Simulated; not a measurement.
Level of theory: DFT PBE, scalar-relativistic, plane waves, PAW. All cells share a 420 eV cutoff and Γ-centred k meshes spaced about 0.3 Å⁻¹ or finer (0.25 for metals, 2π included). No spin polarisation.

Temperature and zero-point effects are left out.

Compare these two cells of Si2Sn, each relaxed at this level.

A.

```
CELL_PARAMETERS angstrom
4.14871 0.00000 0.00000
-2.07435 3.59289 0.00000
0.00000 0.00000 10.17278
ATOMIC_POSITIONS crystal
Si 0.33333 0.66667 0.53463
Si 0.66667 0.33333 0.46537
Si 0.66667 0.33333 0.23313
Si 0.33333 0.66667 0.76687
Sn 0.00000 0.00000 0.14027
Sn 0.00000 0.00000 0.85973
```

B.

```
CELL_PARAMETERS angstrom
4.02966 0.00000 0.00000
-2.01483 3.48979 0.00000
0.00000 0.00000 10.52424
ATOMIC_POSITIONS crystal
Si 0.66667 0.33333 0.17905
Si 0.00000 0.00000 0.11278
Si 0.33333 0.66667 0.82095
Si 0.00000 0.00000 0.88722
Sn 0.33333 0.66667 0.57143
Sn 0.66667 0.33333 0.42857
```

Question: Which arrangement of the elements on these sites is preferred, and by what margin?

Answer: A is lower, by 66 meV/atom. The two share one framework of sites and differ in which element sits where. A has Si and Sn ordered on diamond sites, space group P-3m1 (No. 164), 25.3 Å³/atom and no gap on its mesh; B has Si and Sn ordered on diamond sites, space group P-3m1 (No. 164), 24.7 Å³/atom and no gap. Counting Si atoms around Sn (those within 1.25 times the shortest such distance or 1.15 times the sum of covalent radii), A has Sn 3 and B has Sn 1. Even the lower one lies +0.13 eV/atom against the reference forms of the elements (uncorrected), so neither is stable at this level. In A, Si on its first site is surrounded by 4 Si at 2.36–2.50 Å; Si on its second site is surrounded by 1 Si at 2.36 Å and 3 Sn at 2.57 Å; around Sn lie 3 Si at 2.57 Å and 1 Sn at 2.85 Å. In B, Si on its first site has 3 Si at 2.43 Å and 1 Sn at 2.63 Å; Si on its second site is surrounded by 4 Si at 2.37–2.43 Å; Sn has 1 Si at 2.63 Å and 3 Sn at 2.77 Å. Both come from trial cells of a structure search.

The zero gap of P-3m1 at 25.3 Å³/atom may come from the functional, which often closes small gaps. With atoms moved at random, A and B came back.

Of two of the runs behind this (PBE cell relaxation; inputs of 6 atoms), the shorter needed 54 s of wall time and the longer 85 s, on one thread of Intel Xeon Platinum 8488C (Sapphire Rapids). Launch command: `dft run input.yaml --threads 1 --pin off --max-ram 2560MiB --backend cpu --events-out ev --progress --plain --runs-dir out`. The hosts were shared, so the times are rough. The program was a development build.
